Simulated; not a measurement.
Input

```yaml
crystal:
  lattice:
    - [-1.5810518789, 1.5810518789, 1.5810518789]
    - [1.5810518789, -1.5810518789, 1.5810518789]
    - [1.5810518789, 1.5810518789, -1.5810518789]
  atoms:
    - { symbol: Pd, position: [0.0, 0.0, 0.0] }
hamiltonian:
  xc: revpbe
  pseudopotentials:
    kind: paw
    paw:
      Pd: "pseudopotentials/Pd.paw"
basis:
  ecutwfc: 420
  fft_grid_basis: typed
kpoints:
  mp_grid: { grid: [16, 16, 16], shift: [0, 0, 0] }
magnetization:
  spin_polarized: false
scf:
  occupations: { method: fermi_dirac, width: 0.1 }
  lower_state_search: "off"
output:
  stress: true
```

and its output:

```
Engine: dft, x86_64-unknown-linux-gnu
Pseudopotentials: kind: paw
Pseudopotential: Pd, paw, valence charge 18, recommended cutoff 420 eV (normal) 
Functional definition: revPBE
  parameter kappa = 1.245
  parameter beta = 0.06672455060314922
  exchange = pbe_x(kappa = kappa, mu = beta*pi^2/3)
  correlation = pbe_c(beta = beta)
Crystal: 1 atoms, lattice volume = 15.809 Å³
Basis set: ecut = 420 eV, 321 PW (Γ)
Bands: 13, of which v1, the nominal top of the filled ones, is band 9 counted from 1 (8 counted from 0)
Symmetry: 48 space group operations
Space group: Im-3m (ITA 229), of the structure as read, at distance tolerance 2.5e-5 Å
k-points: 145 of 4096
Non-local potential: Pd, projectors of the file, l = 0: 2, l = 1: 2, l = 2: 2, l = 3: 1
PAW form: soft (Blöchl's): semilocal exchange-correlation on the pseudo side does not see the compensation charge
PAW frozen core: Pd, regenerated for the run's functional, and the local potential with it (the file was generated under x = pbe(κ = 0.804, μ = 0.2195149727645171), c = pbe(β = 0.06672455060314922))
PAW one-centre angular grid: Pd, 590 points (default); XC on 64 Gauss nodes
Initial density: superposition of atomic densities (neutral atoms: chi_scale 0, normalization atom), corrected by the library's trained network
Initial wavefunctions: pseudopotential atomic-orbital guess
Functional: x = revpbe(κ = 1.245, μ = 0.2195149727645171), c = pbe(β = 0.06672455060314922)
SCF iter   1: F=—  HF=-6978.326889 eV  |F-HF|=—  |Δ(HF+E_count)|=         —  Δρ=8.31e-3  dr2=8.47e-3  ethr=1.77e-3  ⟨swp⟩=5.0  Hψ=10801  notcnv=0
SCF iter   2: F=—  HF=-6978.325432 eV  |F-HF|=—  |Δ(HF+E_count)|=   1.46e-3  Δρ=4.39e-3  dr2=2.01e-3  ethr=4.71e-5  ⟨swp⟩=2.6  Hψ=3963  notcnv=0
SCF iter   3: F=—  HF=-6978.324902 eV  |F-HF|=—  |Δ(HF+E_count)|=   5.30e-4  Δρ=1.62e-3  dr2=7.84e-5  ethr=1.12e-5  ⟨swp⟩=2.2  Hψ=2671  notcnv=0
SCF iter   4: F=—  HF=-6978.324960 eV  |F-HF|=—  |Δ(HF+E_count)|=   5.84e-5  Δρ=1.28e-4  dr2=4.82e-7  ethr=4.35e-7  ⟨swp⟩=2.4  Hψ=2706  notcnv=0
iter 5 did not close the SCF: its close was put off for the readings that it lacked (scf_convergence_deferred on its scf_iter line)
SCF iter   5: F=-6978.324962 eV  HF=-6978.324962 eV  |F-HF|=6.51e-9  |Δ(HF+E_count)|=   1.18e-6  Δρ=1.07e-5  dr2=6.75e-9  ethr=2.68e-9  ⟨swp⟩=2.0  Hψ=2950  notcnv=0
SCF iter   6: F=-6978.324962 eV  HF=-6978.324962 eV  |F-HF|=6.37e-12  |Δ(HF+E_count)|=   7.62e-9  Δρ=6.94e-7  dr2=2.91e-11  ethr=3.75e-11  ⟨swp⟩=2.0  Hψ=5754  notcnv=0
SCF 1 converged in 6 iterations: F = -6978.324962 eV  dr2 = 2.91e-11
SCF converged after 6 iterations
Free energy (F): -6978.324962 eV
Harris-Foulkes:  -6978.324962 eV  (|F-HF|=6.37e-12)
Internal energy: -6978.280197 eV  (E = F + TS)
E sigma→0 (E₀):  -6978.302579 eV
Entropy (-TS):   -0.044764 eV (-44.764 meV/atom)
Fermi energy:    18.134517 eV
--- Per-component energies (eV) ---
  E_band       = -162.092649
  E_kinetic    = 513.094253
  E_local      = -1846.637147  (includes V_loc(G=0)·N_el)
  E_nonlocal   = 216.883812
  E_hartree    = 747.398960
  E_xc         = -168.370461
  E_vxc        = -210.944915  (∫ρ·V_xc dr)
  E_paw        = -3755.841663  (= ΣΔE_a)
  E_vpaw       = -329.286547  (= ΣTr[D̂ρ^β])
  E_aug_tail   = 0.000197  (compensation charges beyond the density's cutoff)
  E_ewald      = -2684.729987
  E_core_change = -0.078162  (= ΣΔE_core)
  E_smearing   = -0.044764  (= −TS)
  E_closure    = 0.000000  (closes the sum)
  Σ components = -6978.324962   (vs F -6978.324962, Δ=0.00e0)
--- Stress (GPa, compression-positive) ---
       -0.086714       0.000000      -0.000000
       -0.000000      -0.086714       0.000000
       -0.000000       0.000000      -0.086714
  P = ⅓ Tr σ = -0.0867 GPa (-0.867 kbar)
```

The revPBE equation of state behind this took 0.52 s of wall time on 2 threads of Intel Xeon 6975P-C (Granite Rapids). The host was shared, and the program was a development build.
